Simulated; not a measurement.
The calculation used DFT PBE, scalar-relativistic, plane waves, PAW. Settings: cutoff 420 eV, Γ-centred meshes spaced at most about 0.3 Å⁻¹, and about 0.25 Å⁻¹ or finer for metals (2π included), Gaussian smearing. No spin polarisation.

All energies are static (0 K, no zero-point motion).

Compare these two cells of Ta₂NbO₂, each relaxed at this level.

A.

```
CELL_PARAMETERS angstrom
-2.12645 2.12645 4.18509
2.12645 -2.12645 4.18509
2.12645 2.12645 -4.18509
ATOMIC_POSITIONS crystal
Ta 0.75000 0.25000 0.50000
Ta 0.25000 0.75000 0.50000
Nb 0.00000 0.00000 0.00000
O 0.74065 0.74065 0.00000
O 0.25935 0.25935 0.00000
```

B.

```
CELL_PARAMETERS angstrom
-1.69861 1.69861 6.00748
1.69861 -1.69861 6.00748
1.69861 1.69861 -6.00748
ATOMIC_POSITIONS crystal
Ta 0.64070 0.64070 0.00000
Ta 0.35929 0.35929 0.00000
Nb 0.00000 0.00000 0.00000
O 0.75000 0.25000 0.50000
O 0.25000 0.75000 0.50000
```

Task: Which form is favoured at zero pressure, and by what margin per atom?

Result: B is lower, by 289 meV/atom. A has space group I4/mmm (No. 139), 15.1 Å³/atom and no gap on its mesh; B has space group I4/mmm (No. 139), 13.9 Å³/atom and no gap. Counting O atoms around Nb and Ta (those within 1.25 times the shortest such distance or 1.15 times the sum of covalent radii; the shortest distance is added where it is long for a bond), A has Ta 4, Nb 2 and B has Ta 4, Nb 8 from 3.5 Å. The denser one is the lower, and pressure would at first widen the difference. In A, Ta is surrounded by 4 O at 2.13 Å, 4 Nb at 2.98 Å and 4 Ta at 3.01 Å; Nb has 2 O at 2.17 Å and 8 Ta at 2.98 Å; around O lie 4 Ta at 2.13 Å and 1 Nb at 2.17 Å. In B, Ta has 4 O at 2.15 Å and 4 Nb at 2.94 Å; Nb is surrounded by 8 Ta at 2.94 Å; O has 4 Ta at 2.15 Å and 4 O at 2.40 Å. Both come from invented guesses. The lowest form computed isn't among them: it has space group P4/mmm (No. 123), 14.7 Å³/atom and lies 261 meV/atom below the best shown.

Spin–orbit coupling, which can matter for Ta, is left out. In I4/mmm at 15.1 Å³/atom, I4/mmm at 13.9 Å³/atom an odd number of electrons in the primitive cell allows no gap without spin; a larger cell or a magnetic state could open one. A magnetic state wasn't ruled out in cells without spin, among them I4/mmm at 15.1 Å³/atom, I4/mmm at 13.9 Å³/atom. Cells relaxed within their symmetry can be saddle points. Some structure types and database cells were kept out of the candidates from the start, so a known form may be missing.
